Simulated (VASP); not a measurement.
# Ge (R-3m) in VASP: notebook

Runs on Ge. Level: PBE. Tasks: relaxation of cell and atoms, single point.

Everything below comes from runs of VASP 6.6.1. Logs are shortened: lines on timing, memory, paths and dates and some standing lists are left out, and cuts for length are marked.

## 1. The structure

Symmetry: R-3m, No. 166, trigonal system. Conventional cell: a = 3.400 Å, b = 3.400 Å, c = 6.586 Å, α = 90.00°, β = 90.00°, γ = 120.00°. Ge (site symmetry -3m) has 6 Ge at 2.94 Å as nearest neighbours.

The cell was built by a generator and needn't be a form met in nature.

## 2. Relaxation of cell and atoms, PBE

The input, INCAR:

```
SYSTEM = Ge
ALGO = Fast
EDIFF = 1E-6
EDIFFG = -0.04
ENCUT = 600
GGA = PE
IBRION = 2
ISIF = 3
ISMEAR = 0
LASPH = .TRUE.
LCHARG = .FALSE.
LREAL = .FALSE.
LWAVE = .FALSE.
NELM = 100
NSW = 90
PREC = Accurate
SIGMA = 0.1
```

The input, KPOINTS:

```
k-points
0
G
  6 6 6
  0 0 0
```

The input, POSCAR:

```
Ge
1.0
    1.7000411202      0.9815191984      2.1953126376
   -1.7000411202      0.9815191984      2.1953126376
    0.0000000000     -1.9630383968      2.1953126376
Ge
1
Direct
    0.0000000000      0.0000000000      0.0000000000
```

Potentials or basis: VASP PAW PBE potentials, release 64 (Ge_d).

Launch:

```console
$ cat potpaw_PBE.64/Ge_d/POTCAR > POTCAR
$ mpirun -np 1 vasp_std > vasp.out
```

OUTCAR:

```text
SYSTEM = Ge
   EDIFF = 1E-6
   EDIFFG = -0.04
   ENCUT = 600
   GGA = PE
   IBRION = 2
   ISIF = 3
   ISMEAR = 0
   LASPH = .TRUE.
   LREAL = .FALSE.
   NELM = 100
   NSW = 90
   PREC = Accurate

 ion  position               nearest neighbor table
   1  0.000  0.000  0.000-

  LATTYP: Found a trigonal (rhomboedric) cell.
 ALAT       =     2.9449817188
 COS(alpha) =     0.3335253405

  Lattice vectors:

 A1 = (   1.7000411202,   0.9815191984,   2.1953126376)
 A2 = (  -1.7000411202,   0.9815191984,   2.1953126376)
 A3 = (   0.0000000000,  -1.9630383968,   2.1953126376)

Analysis of symmetry for initial positions (statically):
=====================================================================
 Subroutine PRICEL returns:
 Original cell was already a primitive cell.

 Routine SETGRP: Setting up the symmetry group for a
 trigonal (rhombohedral) supercell.

 Subroutine GETGRP returns: Found 12 space group operations
 (whereof 12 operations were pure point group operations)
 out of a pool of 12 trial point group operations.

The static configuration has the point symmetry D_3d.

Analysis of symmetry for dynamics (positions and initial velocities):
=====================================================================
 Subroutine PRICEL returns:
 Original cell was already a primitive cell.

 Routine SETGRP: Setting up the symmetry group for a
 trigonal (rhombohedral) supercell.

 Subroutine GETGRP returns: Found 12 space group operations
 (whereof 12 operations were pure point group operations)
 out of a pool of 12 trial point group operations.

The dynamic configuration has the point symmetry D_3d.

 Subroutine INISYM returns: Found 12 space group operations
 (whereof 12 operations are pure point group operations),
 and found     1 'primitive' translations

----------------------------------------------------------------------------------------

                                     Primitive cell

  volume of cell :      21.9789

  direct lattice vectors                    reciprocal lattice vectors
     1.700041120  0.981519198  2.195312638     0.294110533  0.169804795  0.151838662
    -1.700041120  0.981519198  2.195312638    -0.294110533  0.169804795  0.151838662
     0.000000000 -1.963038397  2.195312638     0.000000000 -0.339609591  0.151838662

  length of vectors
     2.944981719  2.944981719  2.944981719     0.372007599  0.372007599  0.372007599

  position of ions in fractional coordinates (direct lattice)
     0.000000000  0.000000000  0.000000000

  ion indices of the primitive-cell ions
   primitive index   ion index
                 1           1

----------------------------------------------------------------------------------------

 KPOINTS: k-points

Automatic generation of k-mesh.
 Grid dimensions read from file:
 generate k-points for:    6    6    6

 Generating k-lattice:

  Cartesian coordinates                     Fractional coordinates (reciprocal lattice)
     0.049018422  0.028300799  0.025306444     0.166666667  0.000000000 -0.000000000
    -0.049018422  0.028300799  0.025306444     0.000000000  0.166666667 -0.000000000
     0.000000000 -0.056601598  0.025306444    -0.000000000 -0.000000000  0.166666667

  Length of vectors
     0.062001266  0.062001266  0.062001266

  Shift w.r.t. Gamma in fractional coordinates (k-lattice)
     0.000000000  0.000000000  0.000000000

 Subroutine IBZKPT returns following result:
 ===========================================

 Found     32 irreducible k-points:

 Following reciprocal coordinates:
            Coordinates               Weight
  0.000000  0.000000  0.000000      1.000000
  0.166667  0.000000  0.000000      6.000000
  0.333333 -0.000000  0.000000      6.000000
  0.500000  0.000000 -0.000000      3.000000
  0.166667  0.166667  0.000000      6.000000
  0.333333  0.166667 -0.000000     12.000000
[... 16 lines left out ...]
  0.500000  0.500000  0.166667      6.000000
 -0.333333  0.500000  0.166667     12.000000
 [... further k-points ...]
   k-points           NKPTS =     32   k-points in BZ     NKDIM =     32   number of bands    NBANDS=     11
   number of dos      NEDOS =    301   number of ions     NIONS =      1
   total plane-waves  NPLWV =  13824
   dimension x,y,z NGX =    24 NGY =   24 NGZ =   24
   dimension x,y,z NGXF=    48 NGYF=   48 NGZF=   48
   ions per type =               1
   NGX,Y,Z   is equivalent  to a cutoff of  13.55, 13.55, 13.55 a.u.
   NGXF,Y,Z  is equivalent  to a cutoff of  27.10, 27.10, 27.10 a.u.
 SYSTEM =  Ge
   PREC   = accura    normal or accurate (medium, high low for compatibility)
   ISTART =      0    job   : 0-new  1-cont  2-samecut
   ICHARG =      2    charge: 1-file 2-atom 10-const
   ISPIN  =      1    spin polarized calculation?
   LNONCOLLINEAR =      F non collinear calculations
   LSORBIT =      F    spin-orbit coupling
   LASPH  =      T    aspherical Exc in radial PAW
   ENCUT  =  600.0 eV  44.10 Ry    6.64 a.u.   5.88  5.88  5.88*2*pi/ulx,y,z
   NELM   =    100;   NELMIN=  2; NELMDL= -5     # of ELM steps
   EDIFF  = 0.1E-05   stopping-criterion for ELM
   LREAL  =      F    real-space projection
   EDIFFG = -.4E-01   stopping-criterion for IOM
   NSW    =     90    number of steps for IOM
   IBRION =      2    ionic relax: 0-MD 1-quasi-New 2-CG
   NFREE  =      1    steps in history (QN), initial steepest desc. (CG)
   ISIF   =      3    stress and relaxation
   ISYM   =      2    0-nonsym 1-usesym 2-fastsym
   POTIM  = 0.5000    time-step for ionic-motion
   TEBEG  =    0.0;   TEEND  =   0.0 temperature during run
   PSTRESS=    0.0 pullay stress
   NELECT =      14.0000    total number of electrons
   NUPDOWN=      -1.0000    fix difference up-down
   EMIN   =  10.00;   EMAX   =-10.00  energy-range for DOS
   EFERMI =   0.00;   METHOD = LEGACY
   ISMEAR =     0;   SIGMA  =   0.10  broadening in eV -4-tet -1-fermi 0-gaus
   EFERMI_NEDOS =   21; number of points for ismear=-14 and -15
   IALGO  =     68    algorithm
   IMIX   =      4    mixing-type and parameters
     AMIX     =   0.40;   BMIX     =  1.00
     AMIX_MAG =   1.60;   BMIX_MAG =  1.00
  volume/ion in A,a.u.               =      21.98       148.32
  Fermi-wavevector in a.u.,A,eV,Ry     =   1.408582  2.661835 26.995375  1.984104
  Thomas-Fermi vector in A             =   2.530725
   LORBIT       =      0    0 simple, 1 ext, 2 COOP (PROOUT), +10 PAW based schemes
   GGA     = PE    functional components
   LHFCALC =     F    Hartree Fock is set to
   AEXX    =    0.0000 exact exchange contribution
   IVDW    =     0    specifies the selected vdW correction
   LEPSILON=     F    determine dielectric tensor
   LRPA    =     F    only Hartree local field effects (RPA)
 conjugate gradient relaxation of ions
 non-spin polarized calculation
 RMM-DIIS sequential band-by-band and
 Gauss-broadening in eV      SIGMA  =   0.10
  energy-cutoff  :      600.00
  volume of cell :       21.98
 maximum number of plane-waves:       758
   NGX = 11   NGY = 11   NGZ = 11

--------------------------------------- Ionic step        1  -------------------------------------------

 number of electron      13.9999986 magnetization

 Free energy of the ion-electron system (eV)
  ---------------------------------------------------
  ext. energy  EPLUGINS =         0.00000000
  ---------------------------------------------------
  free energy    TOTEN  =        -4.15099682 eV

  energy without entropy =       -4.14708136  energy(sigma->0) =       -4.14903909

------------------------ aborting loop because EDIFF is reached ----------------------------------------

  FORCE on cell =-STRESS in cart. coord.  units (eV):
  Direction    XX          YY          ZZ          XY          YZ          ZX
  --------------------------------------------------------------------------------------
  -------------------------------------------------------------------------------------
  Total       -0.6046894     -0.6046894     -0.7140014     -0.0000000      0.0000000      0.0000000
  in kB      -44.0795397    -44.0795397    -52.0479721     -0.0000000      0.0000000      0.0000000
  external PRESSURE =     -46.7356838 kB  Pullay stress =       0.0000000 kB
[... 125 lines left out ...]
  energy  without entropy=       -4.1808696840  energy(sigma->0) =       -4.18343880

--------------------------------------- Ionic step        5  -------------------------------------------

 number of electron      14.0000013 magnetization

 Free energy of the ion-electron system (eV)
  ---------------------------------------------------
  ext. energy  EPLUGINS =         0.00000000
  ---------------------------------------------------
  free energy    TOTEN  =        -4.18600485 eV

  energy without entropy =       -4.18087284  energy(sigma->0) =       -4.18343884

 E-fermi :   5.9536     XC(G=0): -10.9677

 val. band max:        5.9352665094   @ k =   0.5000   0.3333   0.0000
 cond. band min:       6.5518438911   @ k =   0.5000   0.5000  -0.0000
 fundamental gap:      0.6165773816
 Fermi energy:         5.9535870951

 k-point     1 :       0.0000    0.0000    0.0000
  band No.  band energies     occupation
      1     -18.6334      2.00000
      2     -18.6334      2.00000
      3     -18.5247      2.00000
      4     -18.5247      2.00000
      5     -18.5218      2.00000
      6      -6.6174      2.00000
      7      13.0966      0.00000
      8      13.0966      0.00000
      9      15.1500      0.00000
     10      17.7023      0.00000
     11      17.7023      0.00000
[... 309 lines left out ...]
 k-point    24 :      -0.3333    0.5000    0.1667
  band No.  band energies     occupation
      1     -18.5999      2.00000
      2     -18.5863      2.00000
      3     -18.5397      2.00000
      4     -18.5154      2.00000
      5     -18.4725      2.00000
      6       0.4783      2.00000
      7       3.2236      2.00000
      8       5.3973      2.00000
      9       7.9010      0.00000
     10      14.3078      0.00000
     11      20.3121      0.00000

 [... further k-points ...]

------------------------ aborting loop because EDIFF is reached ----------------------------------------

  FORCE on cell =-STRESS in cart. coord.  units (eV):
  Direction    XX          YY          ZZ          XY          YZ          ZX
  --------------------------------------------------------------------------------------
  -------------------------------------------------------------------------------------
  Total       -0.0255378     -0.0255378      0.0364362      0.0000000      0.0000000     -0.0000000
  in kB       -2.0417108     -2.0417108      2.9130252      0.0000000      0.0000000     -0.0000000
  external PRESSURE =      -0.3901322 kB  Pullay stress =       0.0000000 kB
[... 16 lines left out ...]
  FREE ENERGIE OF THE ION-ELECTRON SYSTEM (eV)
  ---------------------------------------------------
  free  energy   TOTEN  =        -4.1860048499 eV

  energy  without entropy=       -4.1808728397  energy(sigma->0) =       -4.18343884

 reached required accuracy - stopping structural energy minimisation
```

Run time: 16 s. Hardware: 1 thread of Intel Xeon Platinum 8488C (Sapphire Rapids), shared host; peak memory 0.14 GiB.

Results:

* Free energy: -4.1860 eV
* Relaxed volume: 20.04 Å³/atom
* Relaxed cell: a = 2.854 Å, b = 2.854 Å, c = 2.854 Å, α = 70.61°, β = 70.61°, γ = 70.61°
* Space group after relaxing (to 0.05 Å): R-3m (No. 166)
* Energy gained by relaxing: 35.0 meV/atom
* Ionic steps: 5
* Pressure after relaxing: 0.0 GPa
* Band gap on the k mesh: none (metal or under the smearing width)

The path:
```
step  energy change (eV)  largest force (eV/Å)  pressure (GPa)  volume (Å³)
   1              0.0000                0.0000           -4.67        21.98
   2             -0.0349                0.0000           -0.10        20.00
   3             -0.0349                0.0000            0.22        19.98
   4             -0.0350                0.0000           -0.56        20.06
   5             -0.0350                0.0000           -0.04        20.04
```

Final structure:
```xyz
1
Lattice="1.6497 0.9524 2.1257 -1.6497 0.9524 2.1257 0.0000 -1.9049 2.1257" Properties=species:S:1:pos:R:3 pbc="T T T"
Ge    0.0000    0.0000    0.0000
```

Caveat: the k mesh is coarse (spacing up to 0.39 Å⁻¹), so the values aren't converged.

## 3. Single point, PBE

This run uses another cell than the first one, of 19.59 Å³/atom, 0.891 times its volume.

The input, INCAR:

```
SYSTEM = Ge
ALGO = Fast
EDIFF = 1E-6
ENCUT = 520
GGA = PE
ISIF = 2
ISMEAR = 0
LASPH = .True.
LCHARG = .False.
LREAL = .False.
LWAVE = .False.
NBANDS = 13
NELM = 100
PREC = Accurate
SIGMA = 0.1
```

The input, KPOINTS:

```
k-points
0
Gamma
  21 21 21
  0 0 0
```

The input, POSCAR:

```
Ge
1.0
    1.5166881379      0.8756603047      2.4578671634
   -1.5166881379      0.8756603047      2.4578671634
    0.0000000000     -1.7513206094      2.4578671634
Ge
1
Direct
    0.0000000000      0.0000000000      0.0000000000
```

Potentials or basis: VASP PAW PBE potentials, release 64 (Ge_d).

Launch:

```console
$ cat potpaw_PBE.64/Ge_d/POTCAR > POTCAR
$ mpirun -np 1 vasp_std > vasp.out
```

OUTCAR:

```text
SYSTEM = Ge
   EDIFF = 1E-6
   ENCUT = 520
   GGA = PE
   ISIF = 2
   ISMEAR = 0
   LASPH = .True.
   LREAL = .False.
   NELM = 100
   PREC = Accurate

 ion  position               nearest neighbor table
   1  0.000  0.000  0.000-

  LATTYP: Found a trigonal (rhomboedric) cell.
 ALAT       =     3.0179852335
 COS(alpha) =     0.4948872223

  Lattice vectors:

 A1 = (   1.5166881379,   0.8756603047,   2.4578671634)
[... 565 lines left out ...]
     12      19.3179      0.00000
     13      21.7319      0.00000

 [... further k-points ...]

------------------------ aborting loop because EDIFF is reached ----------------------------------------

  FORCE on cell =-STRESS in cart. coord.  units (eV):
  Direction    XX          YY          ZZ          XY          YZ          ZX
  --------------------------------------------------------------------------------------
  -------------------------------------------------------------------------------------
  Total        0.0039346      0.0039346      0.0071696      0.0000000      0.0000000      0.0000000
  in kB        0.3218609      0.3218609      0.5864929      0.0000000      0.0000000      0.0000000
  external PRESSURE =       0.4100716 kB  Pullay stress =       0.0000000 kB

 VOLUME and BASIS-vectors are now :
 -----------------------------------------------------------------------------
  energy-cutoff  :      520.00
  volume of cell :       19.59
      direct lattice vectors                 reciprocal lattice vectors
     1.516688138  0.875660305  2.457867163     0.329665663  0.190332559  0.135618938
    -1.516688138  0.875660305  2.457867163    -0.329665663  0.190332559  0.135618938
     0.000000000 -1.751320609  2.457867163     0.000000000 -0.380665118  0.135618938

 POSITION                                       TOTAL-FORCE (eV/Angst)
 -----------------------------------------------------------------------------------
      0.00000      0.00000      0.00000         0.000000      0.000000      0.000000
 -----------------------------------------------------------------------------------
    total drift:                                0.000000     -0.000000     -0.000000

  FREE ENERGIE OF THE ION-ELECTRON SYSTEM (eV)
  ---------------------------------------------------
  free  energy   TOTEN  =        -4.1871351578 eV

  energy  without entropy=       -4.1843009910  energy(sigma->0) =       -4.18571807
```

stdout:

```text
POSCAR found type information on POSCAR Ge
 POSCAR found :  1 types and       1 ions
 scaLAPACK will be used
 LDA part: xc-table for (Slater+PW92), standard interpolation
 POSCAR, INCAR and KPOINTS ok, starting setup
 FFT: planning ... GRIDC
 FFT: planning ... GRID_SOFT
 FFT: planning ... GRID
 WAVECAR not read
 entering main loop
WARNING in EDDRMM: call to ZHEGV failed, returncode =   6  3      8
WARNING in EDDRMM: call to ZHEGV failed, returncode =   6  3      9
WARNING in EDDRMM: call to ZHEGV failed, returncode =   6  3      8
```

Wall time 91 s (1 thread of Intel Xeon Platinum 8488C (Sapphire Rapids), shared host); peak memory 0.31 GiB.

What came out:

| Property | Result |
| --- | --- |
| Free energy | -4.1871 eV |
| Pressure | 0.0 GPa |
| Band gap on the k mesh | none (metal or under the smearing width) |

Levels at points of the mesh, in eV from the Fermi level:
```
           k point  band 5  band 6  band 7  band 8  band 9  band 10
(0.00, 0.00, 0.00)  -24.77  -12.96    8.48    8.48    8.66    13.66
```

(Part 1 of 2 ends here.)
